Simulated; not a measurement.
A trial form of B6C

These are results of DFT PBE, scalar-relativistic, plane waves, PAW, not measurements. Cutoff 420 eV, Gaussian smearing, Γ-centred meshes. Cell and atoms relax first on a coarse mesh, the cell is then made exact in the group found at 0.06 to 0.08 Å, and last on a converged mesh; the steps can't lower the symmetry of their start. No spin polarisation.

This trial cell of B6C was written down by chemical analogy (Cm, No. 8). Its size is a guess.

```cif
data_structure
_symmetry_space_group_name_H-M 'P 1'
_symmetry_Int_Tables_number 1
_cell_length_a 5.1773
_cell_length_b 5.1773
_cell_length_c 5.1800
_cell_angle_alpha 113.354
_cell_angle_beta 113.354
_cell_angle_gamma 66.667
_cell_volume 112.23
loop_
_atom_site_label
_atom_site_type_symbol
_atom_site_fract_x
_atom_site_fract_y
_atom_site_fract_z
_atom_site_occupancy
B1 B 0.99300 0.99300 0.32500 1
B2 B 0.57000 0.57000 0.43000 1
B3 B 0.19900 0.19900 0.32000 1
B4 B 0.80100 0.80100 0.68000 1
B5 B 0.68000 0.19900 0.80100 1
B6 B 0.19900 0.68000 0.80100 1
B7 B 0.80100 0.32000 0.19900 1
B8 B 0.32000 0.80100 0.19900 1
B9 B 0.00700 0.32500 0.99300 1
B10 B 0.99300 0.67500 0.00700 1
B11 B 0.32500 0.00700 0.99300 1
B12 B 0.67500 0.99300 0.00700 1
C1 C 0.00700 0.00700 0.67500 1
C2 C 0.43000 0.43000 0.57000 1
```

Energies over the elements count from the elements' standard structures at the same level, with no fitted energy shifts.

Problem. Describe the relaxed structure.

Solution. The symmetry stays Cm (No. 8). The volume per atom shrinks by 9.8 %, from 8.0 to 7.2 Å³. The shortest distance goes from 1.68 Å (B–C) to 1.58 Å (B–C). Conventional cell: a = 8.496 Å, b = 5.618 Å, c = 4.861 Å, β = 119.2°. Around B on a site of symmetry m lie 1 C at 1.58 Å and 5 B at 1.74–1.85 Å; around B on a second site of symmetry m lie 1 C at 1.65 Å, 2 B at 1.76 Å and 1 B at 1.90 Å; around B on a third site of symmetry m lie 1 C at 1.61 Å and 5 B at 1.74–1.82 Å; B on a fourth site of symmetry m has 1 C at 1.68 Å and 5 B at 1.76–1.90 Å; C on its first site has 6 B at 1.58–1.75 Å; 5 more sites not described.

```xyz
14
Lattice="4.2480 -2.8091 0.0000 4.2480 2.8091 0.0000 -2.3710 0.0000 4.2435" Properties=species:S:1:pos:R:3 pbc="T T T"
B     7.6631    0.0000    1.4484
B     3.6652    0.0000    1.7950
B     0.9891    0.0000    1.3756
B     5.2510    0.0000    2.8374
B     1.9249   -1.3185    3.3599
B     1.9249    1.3185    3.3599
B     4.2753   -1.3990    0.9147
B     4.2753    1.3990    0.9147
B    -0.9155    0.8964    4.2040
B     4.6995   -0.9444    4.2208
B    -0.9155   -0.8964    4.2040
B     4.6995    0.9444    4.2208
C    -1.5674    0.0000    2.8526
C     2.1636    0.0000    2.4838
```

Problem. How does it come out in energy, and is it a metal?

Solution. The formation energy is +0.06 eV/atom and the gap on the 8×8×8 mesh of the 14-atom cell is 0 eV (a metal).

It can't be a ground state, since the elements alone are lower.

The last run used Gaussian smearing of 0.10 eV. The reference form of C is held partly by dispersion forces, which this level lacks. Symmetry constrained the relaxation, so the result can be a saddle point. Another cell of the same search, in R-3m, lies 81 meV/atom lower, so this cell isn't the stable form at this level.

Wall-clock times with 14 atoms in the input, where recorded: PBE single point (2 runs), 40 to 41 s each; PBE cell relaxation (3 runs), 36 s to 6 min each. They ran on one thread of Arm Neoverse V1. Launch command: `dft run input.yaml --threads 1 --pin off --max-ram 2560MiB --backend cpu --events-out ev --progress --plain --runs-dir out`. This isn't a like-for-like benchmark. The hosts were shared with other jobs. The program was a development build.
